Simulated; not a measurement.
**Structure optimisation: potassium, simple cubic**

Method: DFT, PBE, plane waves (420 eV) with PAW, scalar-relativistic.

k-point mesh 8×8×8, Fermi-Dirac smearing 0.1 eV, no spin polarisation. Cell and atoms relax.

Starting structure:

```yaml
crystal:
  lattice:
    - [4.25485, 0.00000, 0.00000]
    - [0.00000, 4.25485, 0.00000]
    - [0.00000, 0.00000, 4.25485]
  atoms:
    - { symbol: K, position: [0.00000, 0.00000, 0.00000] }
```

Problem. The pressure at the start is 0.1 GPa. By how much does the volume change?

Solution. From 77.03 to 79.28 Å³ per atom, 2.9 %. The final cell has a = 4.296 Å.

Problem. How much energy does the relaxation gain?

Solution. 0.6 meV per atom.

Path of the relaxation (the plane waves are chosen anew near the end, which can shift the energy a little):

```tsv
step	E − E(final) (meV/atom)	V (Å³/atom)	P (GPa)	max force (eV/Å)
0	0.62	77.029	0.09	0.000
1	0.49	77.267	0.08	0.000
2	0.00	79.280	0.00	0.000
3	0.00	79.280	0.00	0.000
```

The PBE relaxation behind this needed 7.2 s of wall time on one thread (processor not recorded). The program was a development build.
